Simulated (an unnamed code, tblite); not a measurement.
## A script for AgF (GFN1-xTB)

These are simulated results from tblite 0.8.0, not measurements. The cell was built from a prototype and was relaxed with r2SCAN in plane waves (unnamed code). Not every such cell is a known phase. All runs are without spin polarisation.

It is cubic, Pm-3m (No. 221); a = 2.976 Å in the conventional setting, 13.17 Å³ an atom. Ag is surrounded by 8 F at 2.58 Å; F is surrounded by 8 Ag at 2.58 Å.

tblite solves periodic systems at the zone centre alone, so the script builds a cluster of 3×3×3 conventional cells (54 atoms), which folds in a coarse mesh of k points.

Input script:

```python
import json
from ase import Atoms
from ase.build import make_supercell
from ase.units import Bohr, GPa, Hartree
from tblite.interface import Calculator

atoms = Atoms(['Ag', 'F'],
              cell=[[2.975642, -0.0, -0.0], [-0.0, 2.975642, 0.0], [0.0, 0.0, 2.975642]],
              scaled_positions=[[0.0, 0.0, -0.0], [0.5, 0.5, 0.5]],
              pbc=True)
cluster = make_supercell(atoms, [[3, 0, 0], [0, 3, 0], [0, 0, 3]])
calc = Calculator('GFN1-xTB', cluster.numbers, cluster.positions / Bohr, lattice=cluster.cell[:] / Bohr, periodic=cluster.pbc)
calc.set('temperature', 0.02 / Hartree)
calc.set('max-iter', 150)
res = calc.singlepoint()
levels = res.get('orbital-energies') * Hartree
nv = round(res.get('orbital-occupations').sum() / 2)
cells = len(cluster) // len(atoms)
out = {'energy_per_cell': res.get('energy') * Hartree / cells, 'homo': levels[nv - 1], 'lumo': levels[nv],
       'stress': (-res.get('virial') * Hartree / cluster.get_volume() / GPa).tolist(), 'charges': res.get('charges')[:len(atoms)].tolist(), 'electrons': 2 * nv / cells}
json.dump(out, open('results.json', 'w'))
for key, value in out.items():
    print(key, value)
```

Command: `python run.py`.

What it printed:

```
------------------------------------------------------------
  cycle        total energy    energy error   density error
------------------------------------------------------------
      1     -242.6589177817  -2.4232114E+02   1.0521408E+00
      2     -243.9563561508  -1.2974384E+00   6.0173854E-01
      3     -244.0445181630  -8.8162012E-02   1.5648907E-01
      4     -243.9588070885   8.5711075E-02   1.9207898E-01
      5     -244.2371490271  -2.7834194E-01   9.2673208E-03
      6     -244.2372375887  -8.8561566E-05   8.0738987E-03
      7     -244.2377988875  -5.6129883E-04   2.4194335E-04
      8     -244.2377993483  -4.6071477E-07   9.5353616E-06
------------------------------------------------------------

energy_per_cell -246.149964437313
homo -10.969062700134142
lumo -9.487773762659415
stress [[1.432701031458364, 3.520513393101745e-07, 3.5205129212293747e-07], [3.5205133930782794e-07, 1.432701031458508, 3.5205132537664217e-07], [3.520512921297893e-07, 3.5205132536936705e-07, 1.4327010314586326]]
charges [0.5280164712684395, -0.5280176948734987]
electrons 18.0
```

The cycle table is in hartree for the whole cluster, and the lines after it are in eV (the energy for one cell). The printed stress is in GPa and positive in compression, and the pressure is its mean diagonal.

GFN1-xTB gives a gap of 1.48 eV. On the same cell, plane-wave PBE (unnamed code, 8×8×8 k points and the special points) gives no gap (an overlap of 0.56 eV at the points read) and r2SCAN a gap of 0.04 eV; on shared hosts these took about 1.6 and 3 core-seconds on the 2-atom cell. It shows a gap where PBE has none, though the cluster may miss the k points where PBE's bands overlap. xTB was fitted to molecules, so gaps, charges and pressures of solids can be far off, and the gap also depends on the size of the cluster.

The same script was run on cells scaled at fixed shape and fractional coordinates:

| volume (Å³/atom) | energy (meV/atom) | pressure (GPa, positive in compression) | gap (eV) |
| --- | --- | --- | --- |
| 11.59 | 109.5 | 23.35 | 1.48 |
| 12.38 | 27.9 | 10.43 | 1.48 |
| 13.17 | 0.0 | 1.43 | 1.48 |
| 13.96 | 9.2 | -4.79 | 1.49 |
| 14.75 | 43.9 | -9.00 | 1.50 |

A Birch-Murnaghan fit puts the minimum at 13.33 Å³/atom, 1.2 % above the given cell, with a bulk modulus of 116 GPa at fixed shape.

xTB was fitted mostly to molecules, and a small cluster samples few k points, so gaps, pressures and kinks along a curve can be far from a solid's.

The runs are scalar-relativistic, without spin-orbit coupling.
